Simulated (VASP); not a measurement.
Input of a VASP 6.6.1 run:

File POSCAR:

```
CuO
1.0
    2.8363251100      0.0000000000      0.0000000000
   -1.4181625500      2.4563296000      0.0000000000
    0.0000000000      0.0000000000      2.7681127800
Cu O
1 1
Direct
    0.0000000000      0.0000000000      0.0000000000
    0.6666666667      0.3333333333      0.5000000000
```

Contents of INCAR.step1:

```
SYSTEM = CuO
PREC     = Accurate       ! precision mode
ENCUT    = 600            ! plane-wave cutoff, eV
EDIFF    = 1E-8           ! SCF threshold, eV
ISMEAR   = 0              ! smearing method
SIGMA    = 0.02           ! smearing width, eV
LREAL    = .FALSE.        ! projectors in reciprocal space
LASPH    = .TRUE.         ! aspherical terms in the spheres
NELM     = 60             ! most SCF steps
ALGO     = Fast           ! electronic algorithm
ISIF     = 3              ! what is computed and relaxed
LWAVE    = .FALSE.        ! write WAVECAR
LCHARG   = .FALSE.        ! write CHGCAR
GGA      = PE             ! functional
IBRION   = 2              ! ionic algorithm
NSW      = 40             ! ionic steps
EDIFFG   = -0.002         ! ionic threshold
```

File INCAR.step2:

```
SYSTEM = CuO
PREC     = Accurate       ! precision mode
ENCUT    = 600            ! plane-wave cutoff, eV
EDIFF    = 1E-8           ! SCF threshold, eV
ISMEAR   = 0              ! smearing method
SIGMA    = 0.02           ! smearing width, eV
LREAL    = .FALSE.        ! projectors in reciprocal space
LASPH    = .TRUE.         ! aspherical terms in the spheres
NELM     = 60             ! most SCF steps
ALGO     = Fast           ! electronic algorithm
ISIF     = 3              ! what is computed and relaxed
LWAVE    = .FALSE.        ! write WAVECAR
LCHARG   = .FALSE.        ! write CHGCAR
GGA      = PE             ! functional
IBRION   = 6              ! ionic algorithm
NFREE    = 2            
POTIM    = 0.015          ! step
NSW      = 1              ! ionic steps
```

File KPOINTS:

```
regular mesh
0
G
  8 8 7
  0 0 0
```

Potentials or basis: VASP PAW PBE potentials, release 64 (Cu, O).

Launch:

```sh
$ cat potpaw_PBE.64/Cu/POTCAR potpaw_PBE.64/O/POTCAR > POTCAR
$ cp INCAR.step1 INCAR
$ mpirun -np 1 vasp_std > vasp.out
$ cp CONTCAR POSCAR
$ cp INCAR.step2 INCAR
$ mpirun -np 1 vasp_std > vasp.out
```

**Question.** Predict the Voigt bulk modulus.

**Answer.** 170 GPa.

**Question.** Estimate the highest phonon frequency at Γ, LO-TO splitting left out.

**Answer.** 271 cm⁻¹.

**Question.** Predict the most unstable mode.

**Answer.** 222i cm⁻¹.

**Question.** What does it give for the space group after relaxing (to 0.05 Å)?

**Answer.** P-6m2 (No. 187).

Elastic tensor in Voigt notation (GPa, in the Cartesian axes of the cell as first typed):
```
236 119 111   0   0   0
119 236 111   0   0   0
111 111 377   0   0   0
  0   0   0 -71   0   0
  0   0   0   0 -71   0
  0   0   0   0   0  58
```

Caveat: some modes are imaginary; the elastic tensor has a negative eigenvalue, so either the cell is unstable as it stands or the mesh is too thin; the run has no spin polarisation.

Cost: the PBE elastic-constant run behind this (2 atoms in its input) needed 3.7 min of wall time on one MPI rank of Intel Xeon 6975P-C (Granite Rapids). The host was shared with other jobs.
